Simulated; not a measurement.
## KLuSe2, a known structure type with other elements, at an estimated volume

```
CELL_PARAMETERS angstrom
4.05134 0.00000 0.00000
-2.02567 3.50857 0.00000
-2.02567 1.16952 7.47926
ATOMIC_POSITIONS crystal
Lu 0.50000 0.50000 0.50000
K 0.00000 0.00000 0.00000
Se 0.23369 0.76631 0.70107
Se 0.76631 0.23369 0.29893
```

Single point with PBE, no spin polarisation. Cutoff 420 eV, PAW datasets, 7×7×7 Γ-centred k mesh, fermi-dirac filling (width 0.1 eV).

Band edges: Within 0.7 eV of the edges, the states project mainly on Se p (92 %) below the gap and on Lu d (72 %) above it.
Contacts: Lu–Se at 2.78 Å: least valence density 0.30 e/Å³ and ELF 0.26 there. K–Se at 3.24 Å: least valence density 0.09 e/Å³ and ELF 0.05 there, a closed-shell (ionic or weak) contact. Both are smooth PAW fields, read partly inside the augmentation spheres.
Electronic structure: The gap is 1.85 eV, indirect (the least direct gap found is 2.85 eV). A semilocal functional usually gives too small a gap.
Stress: The pressure is 3.8 GPa (compression positive), so with the atoms held at these fractions the cell would first expand.

Origin: a known structure type with other elements, at an estimated volume, so it need not be a known compound.

Time and hardware: the run behind this (4 atoms in its input) took 35 s of wall time on one thread (processor not recorded). The program was a development build.
